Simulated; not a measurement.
## Polymorphs of ZnCd2S3

These are results of DFT PBE, scalar-relativistic, plane waves, PAW, not measurements. All cells share a 420 eV cutoff and Γ-centred k meshes spaced at most about 0.3 Å⁻¹ (2π included). No spin polarisation.

Energies over the elements count from the elements' standard structures at the same level, with no fitted energy shifts.

All energies are static (0 K, no zero-point motion). The comparison covers the computed candidates alone. Kohn–Sham gaps at this level usually fall short of measured ones. The reference form of S is held partly by dispersion forces, which this level lacks.

Invented guesses were relaxed alike, and ends that match in structure were merged. ΔE counts from the first row. Coordination counts S atoms around Cd and Zn (those within 1.25 times the shortest such distance or 1.15 times the sum of covalent radii). The ends were matched against large subsets of the Crystallography Open Database and the Materials Project, so a missing match doesn't prove that a structure is unreported.

```tsv
#	reached from	type and space group	atoms	Å³/atom	coordination	ΔE (meV/atom)	gap on mesh (eV)	in databases	checks
1	Zn and Cd ordered on wurtzite sites	Cmc2_1 (No. 36)	12	23.9	Zn 4, Cd 4	0	1.35	no match	no imaginary mode at Γ (other wave vectors untested)
2	Zn and Cd ordered on zinc blende sites	I-4m2 (No. 119)	6	23.9	Zn 4, Cd 4	11	1.23	no match	-
3	Zn/Cd ordered on a cell of ZnS	P6_3mc (No. 186)	12	24.0	Zn 4, Cd 4	23	1.18	no match	-
4	Zn and Cd ordered on wurtzite sites	P6_3mc (No. 186)	12	24.0	Zn 4, Cd 4	24	1.22	no match	-
5	Zn/Cd ordered on a cell of ZnS	P6_3mc (No. 186)	12	24.0	Zn 4, Cd 4	24	1.18	no match	-
```

The lowest: Space group Cmc2_1 (No. 36), orthorhombic, a = 12.236 Å, b = 7.066 Å, c = 6.633 Å. Zn has 4 S at 2.36–2.37 Å; Cd has 4 S at 2.56–2.57 Å; S on a site of symmetry 1 has 1 Zn at 2.36 Å and 3 Cd at 2.56–2.57 Å; S on a site of symmetry m has 2 Zn at 2.36–2.37 Å and 2 Cd at 2.56 Å. Its energy over the elements is −0.709 eV/atom. A negative formation energy is needed for stability but isn't enough: competing phases decide. An observed structure of this formula, if there is one, may be missing.

```
Zn Cd S
1.0
     6.11813   -3.53306    0.00000
     6.11813    3.53306    0.00000
     0.00000    0.00000    6.63254
Zn Cd S
2 4 6
Direct
  0.16024 0.83976 0.99645
  0.83976 0.16024 0.49645
  0.83330 0.49325 0.99586
  0.50675 0.16670 0.99586
  0.16670 0.50675 0.49586
  0.49325 0.83330 0.49586
  0.83368 0.48025 0.60906
  0.51975 0.16632 0.60906
  0.14641 0.85359 0.63872
  0.16632 0.51975 0.10906
  0.85359 0.14641 0.13872
  0.48025 0.83368 0.10906
```

The second: Space group I-4m2 (No. 119), tetragonal, a = 4.055 Å, c = 17.464 Å. Zn has 4 S at 2.39 Å; Cd is surrounded by 4 S at 2.55 Å; S on a site of symmetry -4m2 has 4 Cd at 2.55 Å; S on a site of symmetry 2mm has 2 Zn at 2.39 Å and 2 Cd at 2.55 Å. Counting S atoms around Cd and Zn, the first and the second both have Zn 4, Cd 4. Shaken at random and relaxed again, row 1 came back. Cells without such a test can be saddle points.

```cif
data_structure
_symmetry_space_group_name_H-M 'I-4m2'
_symmetry_Int_Tables_number 119
_cell_length_a 4.0555
_cell_length_b 4.0555
_cell_length_c 17.4641
_cell_angle_alpha 90.000
_cell_angle_beta 90.000
_cell_angle_gamma 90.000
_cell_volume 287.23
loop_
_atom_site_label
_atom_site_type_symbol
_atom_site_symmetry_multiplicity
_atom_site_Wyckoff_symbol
_atom_site_fract_x
_atom_site_fract_y
_atom_site_fract_z
_atom_site_occupancy
Zn1 Zn 2 a 0.00000 0.00000 0.00000 1
Cd1 Cd 4 e 0.50000 0.50000 0.16143 1
S1 S 2 c 0.00000 0.50000 0.25000 1
S2 S 4 f 0.50000 0.00000 0.42749 1
```

Some types were kept out of the candidates beforehand, so the set may lack a known form.
